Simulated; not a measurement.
BaO: modes and screening against the lattice constant

Computed with DFT LDA, scalar-relativistic, plane waves, PAW. Settings: 420 eV plane-wave cutoff, Γ-centred 8×8×8 mesh, fixed occupations. No spin polarisation. Phonons by linear response, acoustic sum rule imposed.

The cell is fixed (symmetry leaves no force on the atoms) and stands under -1.3 GPa:
```yaml
crystal:
  lattice:
    - [0.00000, 2.92120, 2.92120]
    - [2.92120, 0.00000, 2.92120]
    - [2.92120, 2.92120, 0.00000]
  atoms:
    - { symbol: Ba, position: [0.00000, 0.00000, 0.00000] }
    - { symbol: O, position: [0.25000, 0.25000, 0.25000] }
```

The cell is the ideal cubic zincblende prototype; this isn't the usual structure of the compound. Spin–orbit coupling is left out, which matters for heavy elements.

Problem. How do the optical zone-centre modes (counted from the lowest optical one, degenerate ones once; i marks imaginary ones; without the LO field) and the screening change over a = 5.730 and 5.842 Å?

Solution.
| a (Å) | 5.730 | 5.842 |
| --- | --- | --- |
| pressure (GPa) | 2.2 | -1.3 |
| gap on the mesh (eV) | 2.23 | 2.14 |
| ε∞ | 4.05 | 3.93 |
| ε0 | 9.0 | 9.4 |
| mode 1 (cm⁻¹) | 305 | 274 |

Cost: 2 runs of about 0.56 core-minutes in all, on Intel Xeon 6975P-C (Granite Rapids) (shared hosts).